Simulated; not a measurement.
# Is this BAs stable against decomposition?

Method: DFT PBE, scalar-relativistic, plane waves, PAW. All cells share a 420 eV cutoff and Γ-centred k meshes spaced at most about 0.3 Å⁻¹ (2π included). No spin polarisation.

Formation energies are uncorrected and refer to the elements' standard structures at the same level.

These are static total energies at zero pressure. Weakly bound directions are ill-defined at this level, which has no dispersion term (BAs P-6m2). The reference form of As is held partly by dispersion forces, which this level lacks.

The competitors are the elements and 2 reference phases of this chemical system (from databases or known types: B6As, BAs), relaxed at the same level; other known phases may be missing.

The candidate was reached from: 4-connected net, two elements alternating, changed on relaxing.

Space group P-6m2 (No. 187). a = 3.384 Å, b = 3.384 Å, c = 5.121 Å, α = 90.00°, β = 90.00°, γ = 120.00°
```tsv
atom	site	symmetry	x	y	z
B	1f	-6m2	0.6667	0.3333	0.5000
As	1d	-6m2	0.3333	0.6667	0.5000
```

The lowest competing mixture at this composition:

```json
{"phase": "As", "space group": "-", "source": "element", "share of atoms": "0.4167", "ΔE_f (eV/atom)": "-0.0005"}
{"phase": "B6As", "space group": "R-3m (No. 166)", "source": "Materials Project", "share of atoms": "0.5833", "ΔE_f (eV/atom)": "-0.174"}
```

The lowest database cell of As (-0.0005) lies slightly below the reference, hence the non-zero entry.

Task: What are the hull's energy here, the candidate's formation energy and its margin?

Result: The hull lies at -0.102 eV/atom, the weighted sum of the last column. The candidate has 0.352 eV/atom, which is 0.45 eV/atom above it. The candidate matches no cell in the subsets of the Crystallography Open Database and the Materials Project at hand. The margin is far too high for a likely synthesis. The Crystallography Open Database lists this formula in another space group (No. 216).
